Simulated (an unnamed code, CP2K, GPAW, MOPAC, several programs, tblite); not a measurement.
What each method gives for ZnBr2 (CdCl2 type)

ZnBr2 (CdCl2 type), relaxed with r2SCAN+rVV10 in the unnamed code, was computed with several methods. The symmetry is R-3m (No. 166, trigonal); a = 3.730 Å, c = 18.645 Å in the conventional setting, 24.96 Å³ an atom. Zn is surrounded by 6 Br at 2.61 Å; Br is surrounded by 3 Zn at 2.61 Å. All values are calculated for a non-magnetic cell, which may be hypothetical.

```cif
data_structure
_symmetry_space_group_name_H-M 'P 1'
_symmetry_Int_Tables_number 1
_cell_length_a 6.5775
_cell_length_b 6.5775
_cell_length_c 6.5775
_cell_angle_alpha 32.943
_cell_angle_beta 32.943
_cell_angle_gamma 32.943
_cell_volume 74.88
loop_
_atom_site_label
_atom_site_type_symbol
_atom_site_fract_x
_atom_site_fract_y
_atom_site_fract_z
_atom_site_occupancy
Zn1 Zn 0.00000 0.00000 0.00000 1
Br1 Br 0.25424 0.25424 0.25424 1
Br2 Br 0.74576 0.74576 0.74576 1
```

Gaps and times are for a single point on this cell; volume and bulk modulus come from each method's own relaxation or energy curve at fixed shape, which is too stiff where a cell has free coordinates or axes. Times are rough, from shared hosts (Arm Neoverse V1), and each method has its own mesh and cell size. A double dagger marks a value from a curve with shape and coordinates held. A star marks a curve whose lowest point is an end point. PM6 (MOPAC), PM7 (MOPAC), GFN1-xTB (tblite), GFN2-xTB (tblite) treat a cluster of cells at its zone centre, which samples few k points: where these miss a band edge, the gap comes out too large for that reason alone. Gaps from k meshes are read at a limited set of points (mesh, symmetry points, PBE's band edges), so each method's own least gap may be somewhat smaller. xTB and the PM methods were fitted mostly to molecules, and can miss a solid's gap by electronvolts. Minimal bases can be far off for gaps. Curves at held shape can't give the bulk modulus of a layered or molecular crystal, so none is listed. GLLB-SC's gap includes the derivative discontinuity. d marks a direct gap, i an indirect one (no mark: not told apart), a dash a value that wasn't computed or didn't pass its checks.

| method | kind | gap (eV) | own volume (Å³/atom) | bulk modulus (GPa) | atoms computed | processor time |
| --- | --- | --- | --- | --- | --- | --- |
| light PBE (260 eV and a coarse mesh) | light plane-wave | 3.20 i | – | – | 3 | 1.3 s |
| GFN1-xTB (tblite) | tight binding | 3.84 | 27.35*‡ | – | 81 | |
| GFN2-xTB (tblite) | tight binding | 4.72 | 27.43*‡ | – | 81 | |
| PBE | semilocal | 3.15 i | – | – | 3 | 6.5 s |
| PM7 (MOPAC) | semi-empirical | 8.22 | 25.96‡ | – | 81 | |
| PM6 (MOPAC) | semi-empirical | 5.44 | – | – | 81 | |
| PBE/single zeta (GPAW) | small basis | 3.26 i | – | – | 3 | |
| r2SCAN | semilocal | 3.68 i | – | – | 3 | 15 s |
| PBE/SZV (CP2K) | small basis | 3.69 i | – | – | 3 | |
| PBE/DZVP (CP2K) | small basis | 3.25 i | 26.54‡ | – | 3 | |
| GLLB-SC (GPAW) | model potential | 4.97 | – | – | 3 | |

Against r2SCAN (3.68 eV) and with closed or daggered gaps left aside, the nearest gap at the points sampled is that of PBE/SZV (CP2K) (+0.01 eV) and the farthest that of PM7 (MOPAC) (+4.54 eV). r2SCAN is only a yardstick of convenience: semilocal gaps usually lie below measured ones, which GLLB-SC and hybrids aim to mend.

The runs are scalar-relativistic, without spin-orbit coupling.
